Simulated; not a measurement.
## PtSeTe (Janus 2H monolayer): the band gap by level of theory

All numbers come from an electronic-structure code. The cell comes from a prototype generator: it can be a known phase or a hypothetical one. No magnetic order is allowed.

A free-standing Janus 2H monolayer of PtSeTe, relaxed with r2SCAN. In-plane lattice: a = 3.885 Å, b = 3.885 Å, γ = 120.0°; thickness between the outer nuclei 2.79 Å. Pt has 3 Te at 2.61 Å and 3 Se at 2.68 Å; Se has 3 Pt at 2.68 Å and 1 Te at 2.79 Å; Te has 3 Pt at 2.61 Å and 1 Se at 2.79 Å.

```yaml
crystal:
  lattice:
    - [3.88528, 0.00000, 0.00000]
    - [-1.94264, 3.36475, 0.00000]
    - [0.00000, 0.00000, 30.77830]
  atoms:
    - { symbol: Pt, position: [0.33333, 0.66667, 0.29111] }
    - { symbol: Se, position: [0.66667, 0.33333, 0.33846] }
    - { symbol: Te, position: [0.66667, 0.33333, 0.24767] }
```
Two periodic directions, a and b.

On this one geometry the levels give:

| level | k mesh | gap (eV) | kind | edges | least direct gap (eV) |
| --- | --- | --- | --- | --- | --- |
| LDA | 12×12×1 | none (overlap 0.13) | – | – | – |
| PBE | 12×12×1 | none (overlap 0.08) | – | – | – |
| PBE+SOC | 12×12×1 | none (overlap 0.19) | – | – | – |
| r2SCAN | 12×12×1 | 0.03 | indirect | Γ → K–Γ (0.60) | 0.41 |
| HSE06 | 6×6×1 | 0.38 | indirect | Γ → K–Γ (0.60) | 0.83 |
| HSE06+SOC | 6×6×1 | 0.22 | indirect | Γ → K–Γ (0.60) | 0.66 |

All runs use a smearing of 0.02 eV.
Wave cutoffs: 420 eV, 500 eV (r2SCAN).
Points off the special ones are mesh points or PBE's searched band edges, reused at the other levels.

The HSE06 gap is indirect, 0.38 eV (Γ to K–Γ (0.60 of the way from K)), below the direct gap of 0.83 eV at Γ–M (0.30 of the way from Γ). With PBE+SOC the bands overlap by 0.19 eV (counted from 1, band 50 peaks at Γ and band 51 bottoms out at K–Γ (0.60 of the way from K)): no gap. Spin-orbit coupling changes the HSE06 gap by -0.17 eV, to 0.22 eV.

Spin-orbit coupling changes the least gap by -0.16 eV, while at K the distance between the top filled and the lowest empty level goes from 2.77 to 2.40 eV: it reshapes the band edges, and can invert them, so it can't be left out. The levels disagree on the kind of gap: indirect with r2SCAN, HSE06, HSE06+SOC; no gap with LDA, PBE, PBE+SOC.

Only the levels marked +SOC include spin-orbit coupling.

Overlapping bands make a metal at that level, for which these meshes are coarse; small forces, stresses and energy differences are uncertain. A small overlap in a semilocal functional can be an artefact that a hybrid or GW lifts.

The meshes of the hybrids are coarse, so their gaps aren't converged to the digits shown.
